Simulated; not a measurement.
# Si4O8 sheet: relaxing the atoms and single point

The task, for Si4O8 sheet: 5 runs in a chain (relaxing the atoms and single point).

Method: DFT LDA, scalar-relativistic, plane waves, PAW.

## Step 1: Starting point

It takes space group P6/mmm (No. 191, hexagonal). The conventional cell has a = 5.420 Å, b = 5.420 Å, c = 18.000 Å, α = 90.00°, β = 90.00°, γ = 120.00°. Around Si (site symmetry 3m) lie 4 O at 1.60 to 1.65 Å. O (site symmetry -6m2) is surrounded by 2 Si at 1.60 Å. O (site symmetry 2mm) has 2 Si at 1.65 Å as nearest neighbours.

Coordinates:

```cif
data_structure
_symmetry_space_group_name_H-M 'P 1'
_symmetry_Int_Tables_number 1
_cell_length_a 5.4200
_cell_length_b 5.4200
_cell_length_c 18.0000
_cell_angle_alpha 90.000
_cell_angle_beta 90.000
_cell_angle_gamma 120.000
_cell_volume 457.93
loop_
_atom_site_label
_atom_site_type_symbol
_atom_site_fract_x
_atom_site_fract_y
_atom_site_fract_z
_atom_site_occupancy
Si1 Si 0.33333 0.66667 0.58889 1
Si2 Si 0.33333 0.66667 0.41111 1
O1 O 0.33333 0.66667 0.50000 1
Si3 Si 0.66667 0.33333 0.58889 1
Si4 Si 0.66667 0.33333 0.41111 1
O2 O 0.66667 0.33333 0.50000 1
O3 O 0.50000 0.00000 0.61778 1
O4 O 0.50000 0.00000 0.38222 1
O5 O 0.00000 0.50000 0.61778 1
O6 O 0.00000 0.50000 0.38222 1
O7 O 0.50000 0.50000 0.61778 1
O8 O 0.50000 0.50000 0.38222 1
```

## Step 2: Relaxing the atoms: Si4O8 sheet, no spin

Input file input.yaml:

```yaml
crystal:
  lattice:
    - [5.42, 0.0, 0.0]
    - [-2.71, 4.69385769, 0.0]
    - [0.0, 0.0, 18.0]
  atoms:
    - { symbol: Si, position: [0.33333333, 0.66666667, 0.58888889] }
    - { symbol: Si, position: [0.33333333, 0.66666667, 0.41111111] }
    - { symbol: O, position: [0.33333333, 0.66666667, 0.5] }
    - { symbol: Si, position: [0.66666667, 0.33333333, 0.58888889] }
    - { symbol: Si, position: [0.66666667, 0.33333333, 0.41111111] }
    - { symbol: O, position: [0.66666667, 0.33333333, 0.5] }
    - { symbol: O, position: [0.5, 0.0, 0.61777778] }
    - { symbol: O, position: [0.5, 0.0, 0.38222222] }
    - { symbol: O, position: [0.0, 0.5, 0.61777778] }
    - { symbol: O, position: [0.0, 0.5, 0.38222222] }
    - { symbol: O, position: [0.5, 0.5, 0.61777778] }
    - { symbol: O, position: [0.5, 0.5, 0.38222222] }
  periodic: [true, true, false]
scf:
  occupations: { method: gaussian, width: 0.02 }
output:
  forces: true
  stress: false
  eigenvalues: true
  write_density: true
  write_potential: true
  elf: true
  volumetric_format: npy
kpoints:
  mp_grid: { grid: [4, 4, 1] }
hamiltonian:
  xc: lda
relax:
  f_tol: 0.005
  max_steps: 60
```

The run is started by

```console
$ dft run input.yaml --threads 4 --pin off --max-ram 20480MiB --backend cpu --events-out ev --progress --plain --runs-dir out
```

The program printed (excerpt; [...] marks lines left out):

```text
Warning: crystal.periodic: the lattice vector that does not repeat stood 0.000° off the slab's normal, 18.000 Å along it as the deck builds it. The run solves the slab on a vector along the normal, 32.280 Å long, with every atom where it was (on the deck's vector they left 13.76 Å outside [...]
Warning: RAYON_NUM_THREADS=4 ignored (pool sized by the plan → 4); use --threads N
[...]
Pseudopotentials: kind: paw
Pseudopotential: Si, paw, valence charge 4, recommended cutoff 420 eV (normal), Si.paw
Pseudopotential: O, paw, valence charge 6, recommended cutoff 420 eV (normal), O.paw
Functional definition: SPW92
[...]
Crystal: 12 atoms, lattice volume = 821.226 Å³
Basis set: ecut = 420 eV, 15929 PW (Γ)
Bands: 44, of which v1, the nominal top of the filled ones, is band 32 counted from 1 (31 counted from 0)
Symmetry: 24 space group operations
Space group: P6/mmm (ITA 191), of the structure as read, at distance tolerance 9.4e-5 Å
k-points: 4 of 16
[...]
SCF iter   1: F=—  HF=-6890.043420 eV  |F-HF|=—  |Δ(HF+E_count)|=         —  Δρ=5.97e-3  dr2=2.67e-1  ethr=1.77e-3  ⟨swp⟩=11.0  Hψ=1238  notcnv=0  defer=3
[...]
relax step   1: F+E_penalty+E_count = -6889.96516436 eV  Δ(F+E_penalty+E_count) = +0.000e0 eV  max|allowed force component| = 8.421e-1 eV/Å  Δτ_max = 0.0000 Å  (8 SCF iters, dr2 threshold 6.25e-7 eV, accepted)
[...]
relax step   4: F+E_penalty+E_count = -6889.98395043 eV  Δ(F+E_penalty+E_count) = +1.858e-2 eV  max|allowed force component| = 6.868e-1 eV/Å  Δτ_max = 0.0235 Å  (6 SCF iters, dr2 threshold 3.14e-6 eV, rejected (line search))
[...]
WARN: The output density's exchange-correlation potential varies sharply where the density is thin. Do not read a vacuum level from v_tot or v_xc, or from such a field of the output density. On a cell that repeats whose density bears no net charge and no dipole along the vacuum's axis use [...]
Fermi energy:    -5.536918 eV
[...]
--- Forces (eV/Å), atoms counted from 1 ---
  atom   1  Si    -0.00000000    -0.00000000    -0.00038986
  atom   2  Si    -0.00000000    -0.00000000     0.00038986
  atom   3  O      0.00000000    -0.00000000     0.00000000
  atom   4  Si    -0.00000000     0.00000000    -0.00038986
  atom   5  Si    -0.00000000     0.00000000     0.00038986
  atom   6  O      0.00000000     0.00000000     0.00000000
  atom   7  O      0.00000000    -0.00000000     0.00342226
  atom   8  O      0.00000000    -0.00000000    -0.00342226
[...]
--- Band table (eV) ---
[...]
  ° read free of the cell's end (the report's vacuum.weakly_bound_levels)
  °? not known for the slab's own: over its row's bound_up_to_ev there, or no deeper under its free states than its continued_xc_part_ev in size
--- Relaxed structure (5 steps of the walk, 4 accepted, 0 SCFs on fresh bases) ---
  F+E_penalty+E_count = -6890.00611590 eV   max|allowed force component| = 3.422e-3 eV/Å
  cell:  # Å, volume = 821.2261 Å³
    - [5.420000000859295, 0.0, 0.0]
    - [-2.7100000004296474, 4.693857689255829, 0.0]
    - [0.0, 0.0, 32.28000016]
  atoms:
    - { symbol: Si, position: [0.33333333333333337, 0.6666666666666666, 0.3285675617721206] }
    - { symbol: Si, position: [0.33333333333333337, 0.6666666666666666, 0.22905325330782575] }
    - { symbol: O, position: [0.33333333333333337, 0.6666666666666666, 0.27881040753997316] }
    - { symbol: Si, position: [0.6666666666666667, 0.3333333333333333, 0.3285675617721206] }
    - { symbol: Si, position: [0.6666666666666667, 0.3333333333333333, 0.22905325330782575] }
    - { symbol: O, position: [0.6666666666666667, 0.3333333333333333, 0.27881040753997316] }
    - { symbol: O, position: [0.5, -1.6597550737742042e-35, 0.34374107486231403] }
    - { symbol: O, position: [0.5, -2.2581217098129732e-35, 0.2138797402176322] }
    - { symbol: O, position: [0.0, 0.5, 0.34374107486231403] }
    - { symbol: O, position: [0.0, 0.5, 0.2138797402176322] }
    - { symbol: O, position: [0.5, 0.5, 0.34374107486231403] }
    - { symbol: O, position: [0.5, 0.5, 0.2138797402176322] }
```

Run time: 31 s. Hardware: 4 threads of Intel Xeon Platinum 8375C at 2.90GHz (Ice Lake), shared host; peak memory 1.1 GiB.

Relaxation path:

| step | energy from step 1 (eV/cell) | largest force component (eV/Å) |
| --- | --- | --- |
| 1 | 0.0000 | 0.8421 |
| 2 | -0.0211 | 0.5714 |
| 3 | -0.0374 | 0.1789 |
| 4 | -0.0188 | 0.6868 |
| 5 | -0.0410 | 0.0034 |

Step 1 is the start. Step 4 was tried and not accepted.

Density in a lattice plane of the grid's cell (edges 5.42 and 32.28 Å, at 0.333 of the third edge), which holds Si and O.

Ten even steps from ' ' (0.00 e/Å³) to '@' (1.81 e/Å³):
```
            
            
            
            
            
            
            
            
            
            
            
            
::  ::--..--
      ..@@..
      ..==..
..  ..::  ..
            
            
            
            
```
Columns run along the first of these edges and rows up along the second, over one cell in 6 and 20 even steps from the bottom left corner. Atoms in the plane (fractional): Si at (0.67, 0.33), Si at (0.67, 0.23), O at (0.67, 0.28).

ELF in the same plane.

Ten even steps from ' ' (0.00) to '@' (0.84):
```
            
            
            
            
            
            
            
            
            
            
            
            
%%  %%##..##
      ==@@==
..  ..::%%::
%%  %%**..**
            
            
            
            
```
Columns run along the first of these edges and rows up along the second, over one cell in 6 and 20 even steps from the bottom left corner. Atoms in the plane (fractional): Si at (0.67, 0.33), Si at (0.67, 0.23), O at (0.67, 0.28).

Both are smooth fields of the valence electrons: close to the nuclei they are not physical.

Outside the cores ELF peaks at 0.86 beside O, off the lines to its neighbours, 0.7 Å from O; 0.85 on the O–Si line, 0.7 Å from O; 0.84 in the shell around O, 0.6 Å from O.

## Step 3: Single point: mesh 6×6×1

It takes the final geometry of step 2.

Input file input.yaml:

```yaml
crystal:
  lattice:
    - [5.4200000009, 0.0, 0.0]
    - [-2.7100000004, 4.6938576893, 0.0]
    - [0.0, 0.0, 32.28000016]
  atoms:
    - { symbol: Si, position: [0.3333333333, 0.6666666667, 0.3285675618] }
    - { symbol: Si, position: [0.3333333333, 0.6666666667, 0.2290532533] }
    - { symbol: O, position: [0.3333333333, 0.6666666667, 0.2788104075] }
    - { symbol: Si, position: [0.6666666667, 0.3333333333, 0.3285675618] }
    - { symbol: Si, position: [0.6666666667, 0.3333333333, 0.2290532533] }
    - { symbol: O, position: [0.6666666667, 0.3333333333, 0.2788104075] }
    - { symbol: O, position: [0.5, 0.0, 0.3437410749] }
    - { symbol: O, position: [0.5, 0.0, 0.2138797402] }
    - { symbol: O, position: [0.0, 0.5, 0.3437410749] }
    - { symbol: O, position: [0.0, 0.5, 0.2138797402] }
    - { symbol: O, position: [0.5, 0.5, 0.3437410749] }
    - { symbol: O, position: [0.5, 0.5, 0.2138797402] }
  periodic: [true, true, false]
scf:
  occupations: { method: gaussian, width: 0.02 }
  n_extra_bands: 12
output:
  forces: true
  stress: false
  eigenvalues: true
  eigenstates:
    kpoints:
      - [0.5, 0.0, 0.0]
      - [0.45, 0.0, 0.0]
      - [0.4, 0.0, 0.0]
      - [0.35, 0.0, 0.0]
      - [0.3, 0.0, 0.0]
      - [0.25, 0.0, 0.0]
      - [0.2, 0.0, 0.0]
      - [0.15, 0.0, 0.0]
      - [0.1, 0.0, 0.0]
      - [0.05, 0.0, 0.0]
      - [0.0, 0.0, 0.0]
      - [0.04167, 0.04167, 0.0]
      - [0.08333, 0.08333, 0.0]
      - [0.125, 0.125, 0.0]
      - [0.16667, 0.16667, 0.0]
      - [0.20833, 0.20833, 0.0]
      - [0.25, 0.25, 0.0]
      - [0.29167, 0.29167, 0.0]
      - [0.33333, 0.33333, 0.0]
      - [0.375, 0.25, 0.0]
      - [0.41667, 0.16667, 0.0]
      - [0.45833, 0.08333, 0.0]
    e_range: [-32, 12]
kpoints:
  mp_grid: { grid: [6, 6, 1] }
hamiltonian:
  xc: lda
```

The run is started by

```console
$ dft run input.yaml --threads 4 --pin off --max-ram 20480MiB --backend cpu --events-out ev --progress --plain --runs-dir out
```

The program printed (excerpt; [...] marks lines left out):

```text
[...]
NSCF: frozen V_eff on 22 k-points
SCF converged after 7 iterations
Free energy (F): -6890.006624 eV
[...]
E sigma→0 (E₀):  -6890.006624 eV
Fermi energy:    -5.536867 eV
[...]
--- Forces (eV/Å), atoms counted from 1 ---
  atom   1  Si     0.00000000     0.00000000    -0.00051702
  atom   2  Si    -0.00000000    -0.00000000     0.00051702
  atom   3  O      0.00000000    -0.00000000     0.00000000
  atom   4  Si     0.00000000     0.00000000    -0.00051702
  atom   5  Si    -0.00000000    -0.00000000     0.00051702
  atom   6  O      0.00000000    -0.00000000     0.00000000
  atom   7  O      0.00000000    -0.00000000     0.00345508
  atom   8  O      0.00000000    -0.00000000    -0.00345508
[...]
--- Band table (eV; the first three rows and the last of 7) ---
[...]
  ° read free of the cell's end (the report's vacuum.weakly_bound_levels)
  °? not known for the slab's own: over its row's bound_up_to_ev there, or no deeper under its free states than its continued_xc_part_ev in size
```

Run time: 25 s. Hardware: 4 threads of Intel Xeon Platinum 8375C at 2.90GHz (Ice Lake), shared host; peak memory 1.3 GiB.

## Step 4: Single point: mesh 4×4×1

It takes the final geometry of step 2.

Input file input.yaml:

```yaml
crystal:
  lattice:
    - [5.4200000009, 0.0, 0.0]
    - [-2.7100000004, 4.6938576893, 0.0]
    - [0.0, 0.0, 32.28000016]
  atoms:
    - { symbol: Si, position: [0.3333333333, 0.6666666667, 0.3285675618] }
    - { symbol: Si, position: [0.3333333333, 0.6666666667, 0.2290532533] }
    - { symbol: O, position: [0.3333333333, 0.6666666667, 0.2788104075] }
    - { symbol: Si, position: [0.6666666667, 0.3333333333, 0.3285675618] }
    - { symbol: Si, position: [0.6666666667, 0.3333333333, 0.2290532533] }
    - { symbol: O, position: [0.6666666667, 0.3333333333, 0.2788104075] }
    - { symbol: O, position: [0.5, 0.0, 0.3437410749] }
    - { symbol: O, position: [0.5, 0.0, 0.2138797402] }
    - { symbol: O, position: [0.0, 0.5, 0.3437410749] }
    - { symbol: O, position: [0.0, 0.5, 0.2138797402] }
    - { symbol: O, position: [0.5, 0.5, 0.3437410749] }
    - { symbol: O, position: [0.5, 0.5, 0.2138797402] }
scf:
  occupations: { method: gaussian, width: 0.02 }
output:
  forces: true
  stress: false
  eigenvalues: true
  efg: {}
kpoints:
  mp_grid: { grid: [4, 4, 1] }
hamiltonian:
  xc: lda
```

The run is started by

```console
$ dft run input.yaml --threads 4 --pin off --max-ram 20480MiB --backend cpu --events-out ev --progress --plain --runs-dir out
```

The program printed (excerpt; [...] marks lines left out):

```text
Warning: RAYON_NUM_THREADS=4 ignored (pool sized by the plan → 4); use --threads N
[...]
Pseudopotentials: kind: paw
Pseudopotential: Si, paw, valence charge 4, recommended cutoff 420 eV (normal), Si.paw
Pseudopotential: O, paw, valence charge 6, recommended cutoff 420 eV (normal), O.paw
Functional definition: SPW92
[...]
Crystal: 12 atoms, lattice volume = 821.226 Å³
Basis set: ecut = 420 eV, 15929 PW (Γ)
Bands: 44, of which v1, the nominal top of the filled ones, is band 32 counted from 1 (31 counted from 0)
Symmetry: 24 space group operations
Space group: P6/mmm (ITA 191), of the structure as read, at distance tolerance 9.4e-5 Å
k-points: 4 of 16
[...]
SCF iter   1: F=—  HF=-6890.080677 eV  |F-HF|=—  |Δ(HF+E_count)|=         —  Δρ=5.86e-3  dr2=2.58e-1  ethr=1.77e-3  ⟨swp⟩=9.2  Hψ=982  notcnv=0  defer=3
[...]
  atom   8  O      0.00000000     0.00000000    -0.00341628
[...]
--- PAW observables at the nuclei: V_zz in 10²¹ V/m², potentials from the cell's mean, atoms counted from 1 ---
[...]
            electrostatic potential = -1345.598931 V   contact ρ = none
[...]
            electrostatic potential = -1345.598931 V   contact ρ = none
[...]
            electrostatic potential = -609.859085 V   contact ρ = none
[...]
            electrostatic potential = -1345.598931 V   contact ρ = none
[...]
            electrostatic potential = -1345.598931 V   contact ρ = none
[...]
            electrostatic potential = -609.859085 V   contact ρ = none
[...]
            electrostatic potential = -609.628312 V   contact ρ = none
[...]
            electrostatic potential = -609.628312 V   contact ρ = none
[...]
            electrostatic potential = -609.628312 V   contact ρ = none
[...]
            electrostatic potential = -609.628312 V   contact ρ = none
[...]
            electrostatic potential = -609.628312 V   contact ρ = none
[...]
            electrostatic potential = -609.628312 V   contact ρ = none
--- Band table (eV) ---
[...]
```

Wall time 5 s (4 threads of Intel Xeon Platinum 8375C at 2.90GHz (Ice Lake), shared host); peak memory 1.2 GiB.

(Continued in part 2 of 2.)
